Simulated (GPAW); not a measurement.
# Si (P6/mmm) in GPAW: relaxation of cell and atoms with PBEsol+D3(BJ)

Aim: the relaxation of cell and atoms of Si with PBEsol+D3(BJ).

Everything below comes from runs of GPAW 26.7.0. Logs are shortened: lines on timing, memory, paths and dates and some standing lists are left out, and cuts for length are marked. The log counts tension as positive stress, the text compression.

### Step 1. The crystal as given

It takes space group P6/mmm (No. 191, hexagonal). Conventional cell: a = 4.121 Å, b = 4.121 Å, c = 2.655 Å, α = 90.00°, β = 90.00°, γ = 120.00°. Around Si (site symmetry -6m2) lie 5 Si at 2.38 to 2.65 Å.

The cell was built by a generator and needn't be a form met in nature.

### Step 2. Relaxation of cell and atoms, PBEsol+D3(BJ)

Contents of run.py:

```python
from ase.calculators.mixing import SumCalculator
from ase.filters import FrechetCellFilter
from ase.io import read, write
from ase.optimize import FIRE
from dftd3.ase import DFTD3
from gpaw import GPAW, PW, setup_paths

setup_paths.insert(0, '.')

atoms = read('POSCAR')

calc = GPAW(mode=PW(600),
            xc='PBEsol',
            kpts={'size': (8, 8, 10), 'gamma': True},
            occupations={'name': 'fermi-dirac', 'width': 0.05},
            nbands=11,
            convergence={'density': 1e-05, 'forces': 0.0001},
            maxiter=150,
            txt='gpaw.txt')
atoms.calc = SumCalculator([calc, DFTD3(method='pbesol', damping='d3bj')])
opt = FIRE(FrechetCellFilter(atoms), trajectory='relax.traj', logfile='-')
done = opt.run(fmax=0.01, steps=60)
calc.write('gs.gpw')
write('result.traj', atoms)
print('Converged:', done)
print('Cell:', atoms.cell.cellpar().round(4))
print('Volume:', round(atoms.get_volume(), 4))
print(atoms.get_scaled_positions().round(5))
```

Contents of POSCAR:

```
Si
1.0
    4.1209498811      0.0000000000      0.0000000000
   -2.0604749406      3.5688472848      0.0000000000
    0.0000000000      0.0000000000      2.6547900000
Si
2
Direct
    0.3333300000      0.6666700000      0.5000000000
    0.6666633333      0.3333366667      0.5000000000
```

Potentials or basis: PAW data sets generated in the run's folder for this functional, pw.

Run with:

```console
gpaw-setup -f PBEsol Si
OMP_NUM_THREADS=1 python run.py
```

gpaw.txt:

```text
__  _  _
 | _ |_)|_||  |
 |__||  | ||/\| - 26.7.0

Input parameters:
  mode=PW(ecut=600.0),
  convergence={'density': 1e-05, 'forces': 0.0001},
  kpts=MonkhorstPack(size=(8, 8, 10), gamma=True),
  maxiter=150,
  nbands=11,
  occupations=Occupations(name='fermi-dirac', width=0.05),
  xc=XC(name='PBEsol')

Diagonalizing LCAO Hamiltonian
Converting LCAO to pw mode

        Si  Si

Atoms  # Å, Bohr magnetons
|   | symbol |         x |        y |        z |    initial magnetic moments |
|---|--------|-----------|----------|----------|-----------------------------|
| 0 |     Si | -0.000021 | 2.379243 | 1.327395 | ( 0.0000,  0.0000,  0.0000) |
| 1 |     Si |  2.060454 | 1.189628 | 1.327395 | ( 0.0000,  0.0000,  0.0000) |

Unit cell  # Å
| periodic |         x |        y |        z |  lengths |     angles |
|----------|-----------|----------|----------|----------|------------|
|      yes |  4.120950 | 0.000000 | 0.000000 | 4.120950 |  90.000000 |
|      yes | -2.060475 | 3.568847 | 0.000000 | 4.120950 |  90.000000 |
|      yes |  0.000000 | 0.000000 | 2.654790 | 2.654790 | 120.000000 |

Number of symmetries: 4
Symmetry operations  # r_c * U_cc + t_c -> r_c
|   | kind |            matrix            |
|---|------|------------------------------|
| 0 |  E   |  1, 0, 0,  0, 1, 0,  0, 0, 1 |
| 1 |  σ   |  1, 0, 0,  0, 1, 0,  0, 0,-1 |
| 2 |  σ   |  0,-1, 0, -1, 0, 0,  0, 0, 1 |
| 3 |  C2  |  0,-1, 0, -1, 0, 0,  0, 0,-1 |
[... 109 lines left out ...]
SCF iterations
|iter     | |      energy | eigst |  dens |force |
|---------|-|-------------|-------|-------|------|
|iter:   1| |  -10.836716 | -0.05 |       |      |
|iter:   2| |  -10.834801 | -2.44 | -0.95 |      |
|iter:   3| |  -10.782112 | -2.60 | -0.98 |      |
|iter:   4| |  -10.780310 | -3.39 | -1.54 |      |
|iter:   5| |  -10.780471c| -5.23 | -2.34 |      |
|iter:   6| |  -10.780477c| -6.76 | -3.17 |      |
|iter:   7| |  -10.780478c| -7.89c| -3.80 |      |
|iter:   8| |  -10.780478c| -7.57c| -4.24 |      |
|iter:   9| |  -10.780478c| -8.35c| -4.86 |      |
|iter:  10| |  -10.780478c| -9.56c| -5.66c|      |
|iter:  11| |  -10.780478c|-10.67c| -6.30c|-5.44c|

Converged in 11 steps
Energy contributions relative to reference atoms: (reference = -15743.393420)

Energy contributions:
  Kinetic:          11.051748
  Coulomb:          -9.411127
  Zero:             -0.025962
  External:          0.000000
  Xc:              -12.392040
  Entropy:          -0.006194
  Spinorbit:         0.000000
  ----------------------------
  Free energy:     -10.783574
  Extrapolated:    -10.780478
[... 19 lines left out ...]
No gap
No difference between direct/indirect transitions

Stress tensor  # eV/Ang^3
|        x |        y |        z |
|----------|----------|----------|
| 0.007801 | 0.000000 | 0.000000 |
| 0.000000 | 0.007801 | 0.000000 |
| 0.000000 | 0.000000 | 0.014744 |

Forces  # eV/Ang
|        x |        y |       z |
|----------|----------|---------|
|  0.00000 | -0.00000 | 0.00000 |  # Si   0
| -0.00000 |  0.00000 | 0.00000 |  # Si   1
[... 135 lines left out ...]
SCF iterations
|iter     | |      energy | eigst |  dens |force |
|---------|-|-------------|-------|-------|------|
|iter:   1| |  -10.783235 | -3.37 |       |      |
|iter:   2| |  -10.783195 | -6.15 | -2.39 |      |
|iter:   3| |  -10.782919c| -5.08 | -2.42 |      |
|iter:   4| |  -10.782906c| -6.08 | -3.12 |      |
|iter:   5| |  -10.782905c| -7.20 | -3.75 |      |
|iter:   6| |  -10.782905c| -8.45c| -4.80 |      |
|iter:   7| |  -10.782905c| -9.35c| -5.33c|      |
|iter:   8| |  -10.782905c|-10.24c| -5.97c|-7.68c|

Converged in 8 steps
Energy contributions relative to reference atoms: (reference = -15743.393420)

Energy contributions:
  Kinetic:          11.631449
  Coulomb:          -9.856571
  Zero:             -0.026639
  External:          0.000000
  Xc:              -12.528059
  Entropy:          -0.006170
  Spinorbit:         0.000000
  ----------------------------
  Free energy:     -10.785990
  Extrapolated:    -10.782905
[... 19 lines left out ...]
No gap
No difference between direct/indirect transitions

Stress tensor  # eV/Ang^3
|        x |        y |        z |
|----------|----------|----------|
| 0.004380 | 0.000000 | 0.000000 |
| 0.000000 | 0.004380 | 0.000000 |
| 0.000000 | 0.000000 | 0.010648 |

Forces  # eV/Ang
|        x |        y |       z |
|----------|----------|---------|
| -0.00000 |  0.00000 | 0.00000 |  # Si   0
|  0.00000 | -0.00000 | 0.00000 |  # Si   1
[... 180 lines left out ...]
No gap
No difference between direct/indirect transitions

Stress tensor  # eV/Ang^3
|         x |         y |        z |
|-----------|-----------|----------|
| -0.002217 |  0.000000 | 0.000000 |
|  0.000000 | -0.002217 | 0.000000 |
|  0.000000 |  0.000000 | 0.002660 |

Forces  # eV/Ang
|        x |        y |       z |
|----------|----------|---------|
|  0.00000 | -0.00000 | 0.00000 |  # Si   0
| -0.00000 |  0.00000 | 0.00000 |  # Si   1
[... 135 lines left out ...]
SCF iterations
|iter     | |      energy | eigst |  dens |force |
|---------|-|-------------|-------|-------|------|
|iter:   1| |  -10.783215 | -2.60 |       |      |
|iter:   2| |  -10.782978 | -5.41 | -2.00 |      |
|iter:   3| |  -10.781326c| -4.32 | -2.03 |      |
|iter:   4| |  -10.781246c| -5.32 | -2.74 |      |
|iter:   5| |  -10.781243c| -6.43 | -3.35 |      |
|iter:   6| |  -10.781243c| -7.71c| -4.41 |      |
|iter:   7| |  -10.781243c| -8.62c| -4.95 |      |
|iter:   8| |  -10.781243c| -9.53c| -5.57c|      |
|iter:   9| |  -10.781243c|-10.27c| -6.37c|-6.48c|

Converged in 9 steps
Energy contributions relative to reference atoms: (reference = -15743.393420)

Energy contributions:
  Kinetic:          14.205754
  Coulomb:         -11.833868
  Zero:             -0.029661
  External:          0.000000
  Xc:              -13.120456
  Entropy:          -0.006022
  Spinorbit:         0.000000
  ----------------------------
  Free energy:     -10.784254
  Extrapolated:    -10.781243
[... 169 lines left out ...]
SCF iterations
|iter     | |      energy | eigst |  dens |force |
|---------|-|-------------|-------|-------|------|
|iter:   1| |  -10.772452 | -2.54 |       |      |
|iter:   2| |  -10.772174 | -5.36 | -1.97 |      |
|iter:   3| |  -10.770232c| -4.26 | -2.00 |      |
|iter:   4| |  -10.770138c| -5.26 | -2.71 |      |
|iter:   5| |  -10.770135c| -6.36 | -3.32 |      |
|iter:   6| |  -10.770135c| -7.64c| -4.37 |      |
|iter:   7| |  -10.770135c| -8.57c| -4.92 |      |
|iter:   8| |  -10.770135c| -9.48c| -5.52c|      |
|iter:   9| |  -10.770135c|-10.20c| -6.19c|-7.07c|

Converged in 9 steps
Energy contributions relative to reference atoms: (reference = -15743.393420)

Energy contributions:
  Kinetic:          15.854349
  Coulomb:         -13.099215
  Zero:             -0.031621
  External:          0.000000
  Xc:              -13.490688
  Entropy:          -0.005918
  Spinorbit:         0.000000
  ----------------------------
  Free energy:     -10.773094
  Extrapolated:    -10.770135
[... 169 lines left out ...]
SCF iterations
|iter     | |      energy | eigst |  dens |force |
|---------|-|-------------|-------|-------|------|
|iter:   1| |  -10.770459 | -5.84 |       |      |
|iter:   2| |  -10.770459 | -7.54c| -3.65 |      |
|iter:   3| |  -10.770459c| -7.52c| -3.68 |      |
|iter:   4| |  -10.770458c| -7.72c| -4.35 |      |
|iter:   5| |  -10.770458c| -8.25c| -4.94 |      |
|iter:   6| |  -10.770458c| -8.82c| -5.92c|      |
|iter:   7| |  -10.770458c| -9.54c| -6.21c|-7.27c|
[... 184 lines left out ...]
SCF iterations
|iter     | |      energy | eigst |  dens |force |
|---------|-|-------------|-------|-------|------|
|iter:   1| |  -10.771085 | -5.19 |       |      |
|iter:   2| |  -10.771085 | -8.12c| -3.36 |      |
|iter:   3| |  -10.771082c| -6.98 | -3.39 |      |
|iter:   4| |  -10.771082c| -8.01c| -4.09 |      |
|iter:   5| |  -10.771082c| -8.38c| -4.68 |      |
|iter:   6| |  -10.771082c| -9.15c| -5.80c|      |
|iter:   7| |  -10.771082c|-10.08c| -6.26c|-7.94c|

Converged in 7 steps
Energy contributions relative to reference atoms: (reference = -15743.393420)

Energy contributions:
  Kinetic:          15.744731
  Coulomb:         -13.014813
  Zero:             -0.031499
  External:          0.000000
  Xc:              -13.466531
  Entropy:          -0.005940
  Spinorbit:         0.000000
  ----------------------------
  Free energy:     -10.774052
  Extrapolated:    -10.771082
[... 169 lines left out ...]
SCF iterations
|iter     | |      energy | eigst |  dens |force |
|---------|-|-------------|-------|-------|------|
|iter:   1| |  -10.771966 | -4.86 |       |      |
|iter:   2| |  -10.771965 | -7.80c| -3.20 |      |
|iter:   3| |  -10.771959c| -6.65 | -3.23 |      |
|iter:   4| |  -10.771958c| -7.69c| -3.93 |      |
|iter:   5| |  -10.771958c| -8.05c| -4.52 |      |
|iter:   6| |  -10.771958c| -8.83c| -5.64c|      |
|iter:   7| |  -10.771958c| -9.75c| -6.10c|-7.12c|
[... 184 lines left out ...]
SCF iterations
|iter     | |      energy | eigst |  dens |force |
|---------|-|-------------|-------|-------|------|
|iter:   1| |  -10.773039 | -4.63 |       |      |
|iter:   2| |  -10.773038 | -7.60c| -3.09 |      |
|iter:   3| |  -10.773027c| -6.45 | -3.12 |      |
|iter:   4| |  -10.773026c| -7.48c| -3.83 |      |
|iter:   5| |  -10.773026c| -7.85c| -4.42 |      |
|iter:   6| |  -10.773026c| -8.62c| -5.53c|      |
|iter:   7| |  -10.773026c| -9.54c| -5.99c|-6.86c|
[... 184 lines left out ...]
SCF iterations
|iter     | |      energy | eigst |  dens |force |
|---------|-|-------------|-------|-------|------|
|iter:   1| |  -10.774232 | -4.51 |       |      |
|iter:   2| |  -10.774230 | -7.45c| -3.02 |      |
|iter:   3| |  -10.774215c| -6.31 | -3.05 |      |
|iter:   4| |  -10.774214c| -7.35 | -3.76 |      |
|iter:   5| |  -10.774214c| -7.72c| -4.35 |      |
|iter:   6| |  -10.774214c| -8.48c| -5.46c|      |
|iter:   7| |  -10.774214c| -9.40c| -5.92c|-7.04c|
[... 432 lines left out ...]
Forces  # eV/Ang
|        x |        y |       z |
|----------|----------|---------|
|  0.00000 | -0.00000 | 0.00000 |  # Si   0
| -0.00000 |  0.00000 | 0.00000 |  # Si   1

# Writing to gs.gpw (mode='')
```

Wall time 4.1 min (1 thread of Arm Neoverse V1, shared host); peak memory 0.33 GiB.

What came out:

```yaml
Free_energy: -11.3602 eV
Relaxed_volume: 18.63 Å³/atom
Relaxed_cell: a = 4.065 Å, b = 4.065 Å, c = 2.603 Å, α = 90.00°, β = 90.00°, γ = 120.00°
Space_group_after_relaxing_to_0.05_Å: P6/mmm (No. 191)
Energy_gained_by_relaxing: 11.6 meV/atom
Ionic_steps: 12
Pressure_after_relaxing: 0.0 GPa
Band_gap_on_the_k_mesh: none (metal or under the smearing width)
Dispersion_energy_per_atom: -0.290 eV
```

Step by step:
```
step  energy change (eV)  largest force (eV/Å)  pressure (GPa)  volume (Å³)
   1              0.0000                0.0000           -3.91        39.04
   2             -0.0064                0.0000           -3.36        38.77
   3             -0.0156                0.0000           -2.29        38.26
   4             -0.0223                0.0000           -0.80        37.60
   5             -0.0222                0.0000            0.94        36.90
   6             -0.0223                0.0000            0.90        36.92
   7             -0.0224                0.0000            0.82        36.95
   8             -0.0226                0.0000            0.71        36.99
   9             -0.0228                0.0000            0.57        37.04
  10             -0.0230                0.0000            0.41        37.11
  11             -0.0231                0.0000            0.23        37.18
  12             -0.0232                0.0000            0.04        37.25
```

Final structure:
```xyz
2
Lattice="4.0652 0.0000 0.0000 -2.0326 3.5206 0.0000 0.0000 0.0000 2.6028" Properties=species:S:1:pos:R:3 pbc="T T T"
Si    0.0000    2.3471    1.3014
Si    2.0326    1.1735    1.3014
```

Caveat: the real-space grid changes only in steps as the cell moves; pairwise dispersion overbinds metals, which lowers pressure and volume.
